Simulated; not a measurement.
## CaCd3 and CaHg₃: one element swapped

```yaml
crystal:
  lattice:
    - [4.50886, 0.00000, 0.00000]
    - [0.00000, 4.50886, 0.00000]
    - [0.00000, 0.00000, 4.39847]
  atoms:
    - { symbol: Cd, position: [0.00000, 0.50000, 0.50000] }
    - { symbol: Cd, position: [0.50000, 0.00000, 0.50000] }
    - { symbol: Cd, position: [0.50000, 0.50000, 0.00000] }
    - { symbol: Ca, position: [0.00000, 0.00000, 0.00000] }
```

Method: r2SCAN, PAW datasets, plane waves to 500 eV, 6×6×6 Γ-centred mesh, gaussian occupations of width 0.011 eV. Spin: none. Single points at fixed atoms.

Now every Cd is replaced by Hg on the same fractional sites, and the cell goes from 22.36 to 24.78 Å³ an atom (a = 4.628 Å, b = 4.628 Å, c = 4.628 Å, α = 90.00°, β = 90.00°, γ = 90.00°; 7×7×7 Γ-centred mesh, fermi-dirac occupations of width 0.100 eV).

Q: How do gap, charges, pressure and binding respond?

A: The runs give:

```tsv
quantity	CaCd3	CaHg₃
pressure (GPa)	5.0	0.5
formation energy (eV/atom)	-0.202	-0.411
```

Mean Bader charges in e: Cd -0.43 becomes Hg -0.47; Ca +1.30 → +1.42. Hg is more electronegative than Cd (Pauling 2.00 against 1.69); its site moves by -0.04 e an atom, and Ca by +0.12. Neither shows a clear gap on its mesh. At these unrelaxed cells the formation energy of CaHg₃ is the lower, by 0.21 eV an atom.

Origins: CaCd3, a known structure type with other elements put in, at an estimated volume; CaHg3, a known structure type with other elements put in, at an estimated volume. An invented cell need not be a known compound.

Caveats: atoms and cells are not relaxed; pressure is positive in compression; a dash marks a value that doesn't apply or isn't given.

Of two timed runs behind this (inputs of 4 atoms), the shorter took 28 s of wall time and the longer 59 s, on one thread (processor not recorded). The program was a development build.
